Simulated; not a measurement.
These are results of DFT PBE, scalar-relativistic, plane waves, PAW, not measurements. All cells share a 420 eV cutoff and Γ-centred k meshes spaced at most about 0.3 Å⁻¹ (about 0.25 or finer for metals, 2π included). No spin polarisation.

Temperature and zero-point effects are left out.

Two relaxed structures of Zr₃W:

A.

```cif
data_structure
_symmetry_space_group_name_H-M 'Cmcm'
_symmetry_Int_Tables_number 63
_cell_length_a 7.2971
_cell_length_b 9.7583
_cell_length_c 4.6812
_cell_angle_alpha 90.000
_cell_angle_beta 90.000
_cell_angle_gamma 90.000
_cell_volume 333.34
loop_
_atom_site_label
_atom_site_type_symbol
_atom_site_symmetry_multiplicity
_atom_site_Wyckoff_symbol
_atom_site_fract_x
_atom_site_fract_y
_atom_site_fract_z
_atom_site_occupancy
Zr1 Zr 4 c 0.50000 0.88431 0.75000 1
Zr2 Zr 8 g 0.22322 0.12355 0.75000 1
W1 W 4 c 0.50000 0.36684 0.75000 1
```

B.

```cif
data_structure
_symmetry_space_group_name_H-M 'Cmmm'
_symmetry_Int_Tables_number 65
_cell_length_a 3.3416
_cell_length_b 4.9973
_cell_length_c 10.0078
_cell_angle_alpha 90.000
_cell_angle_beta 90.000
_cell_angle_gamma 90.000
_cell_volume 167.12
loop_
_atom_site_label
_atom_site_type_symbol
_atom_site_symmetry_multiplicity
_atom_site_Wyckoff_symbol
_atom_site_fract_x
_atom_site_fract_y
_atom_site_fract_z
_atom_site_occupancy
Zr1 Zr 4 l 0.50000 0.00000 0.77672 1
Zr2 Zr 2 d 0.00000 0.00000 0.50000 1
W1 W 2 a 0.00000 0.00000 0.00000 1
```

Question: Which form is favoured at zero pressure, and by what margin per atom?

Answer: They are level within the accuracy (3 meV/atom apart, with A the lower in these runs). A has space group Cmcm (No. 63), 20.8 Å³/atom and no gap on its mesh; B has space group Cmmm (No. 65), 20.9 Å³/atom and no gap. Counting all near atoms (those within 1.25 times the shortest distance at each site; a plus sign parts nearer from farther groups; a slash parts the counts of unlike sites), A has Zr 13/14, W 12 and B has Zr 12/10+4, W 8+6. Even the lower one lies +0.15 eV/atom against the reference forms of the elements (uncorrected), so neither is stable at this level. Both come from invented guesses.

For metals, differences of a few meV/atom aren't resolved. Spin–orbit coupling, which can matter for W, is left out. Cells relaxed within their symmetry can be saddle points.
